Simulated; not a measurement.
Computed properties of Al2BP3 (ordering on zincblende)

All numbers come from a PAW code. The cell comes from a prototype generator: it can be a known phase or a hypothetical one. Spin polarisation is off.

Structure: Al2BP3, ordered on the zincblende lattice (I-4m2) with 6 atoms a cell, at its r2SCAN minimum. B has 4 P at 2.10 Å; P has 2 B at 2.10 Å and 2 Al at 2.33 Å; Al has 4 P at 2.32–2.33 Å; P has 4 Al at 2.32 Å.

Space group I-4m2 (No. 119). a = 3.612 Å, b = 3.612 Å, c = 16.035 Å, α = 90.00°, β = 90.00°, γ = 90.00°
```json
{"atom": "B", "site": "2a", "symmetry": "-4m2", "x": "0.0000", "y": "0.0000", "z": "0.0000"}
{"atom": "P", "site": "4f", "symmetry": "2mm.", "x": "0.5000", "y": "0.0000", "z": "0.4326"}
{"atom": "Al", "site": "4e", "symmetry": "2mm.", "x": "0.0000", "y": "0.0000", "z": "0.3405"}
{"atom": "P", "site": "2c", "symmetry": "-4m2", "x": "0.0000", "y": "0.5000", "z": "0.2500"}
```

Relaxed lattice by functional, symmetry kept:
```tsv
functional	k mesh	a (Å)	c (Å)	volume (Å³/atom)
PBE	10×10×10	3.623	16.112	17.62
r2SCAN	10×10×10	3.612	16.035	17.43
```

Band edges at fixed r2SCAN geometry:
```tsv
level	k mesh	gap (eV)	kind	edges	least direct gap (eV)
PBE	10×10×10	0.91	indirect	Γ → M	1.09
r2SCAN	10×10×10	1.17	indirect	Γ → M	1.35
HSE06	6×6×6	1.63	indirect	Γ → M	1.85
PBE0	6×6×6	2.31	indirect	Γ → M	2.53
```
PBE: smearing of 0.02 eV; the others have fixed occupations.
Wave cutoffs: 420 eV, 500 eV (r2SCAN).

The HSE06 gap is indirect, 1.63 eV (Γ to M), below the direct gap of 1.85 eV at Γ. With r2SCAN, at Γ the top three valence levels group as 2+1 from the top, spread over 381 meV.

r2SCAN covers 36 % of the step from PBE to HSE06, while HSE06 needs about 14 times r2SCAN's rough cost (on a coarser mesh). Among these functionals the gap stays indirect.

r2SCAN (ground state on 8×8×8): The clamped-ion dielectric constant comes out as 8.43 along x and y, 8.39 along z. Born charges, averaged over directions: B +1.11, P -2.27 to -1.55, Al +2.13 e.

The splittings at Γ are without spin-orbit coupling, which regroups them where it is of like size.

Time and hardware: 7 timed runs behind this (inputs of 6 atoms) needed 3 s to 4.2 min of wall time each (median 24 s), on 4 threads of AMD EPYC 9R45 (Zen 5). Among them: PBE band structure, 3 s; r2SCAN single point, 7.4 s; PBE relaxation, 14 s; r2SCAN relaxation, 24 s; PBE0 single point, 96 s; HSE06 single point, 1.8 min. Launch command: `dft run input.yaml --threads 4 --pin off --max-ram 6451MiB --backend cpu --events-out ev --progress --plain --runs-dir out`. The times give a sense of scale, and aren't a controlled comparison. The hosts were shared, and the program was a development build.
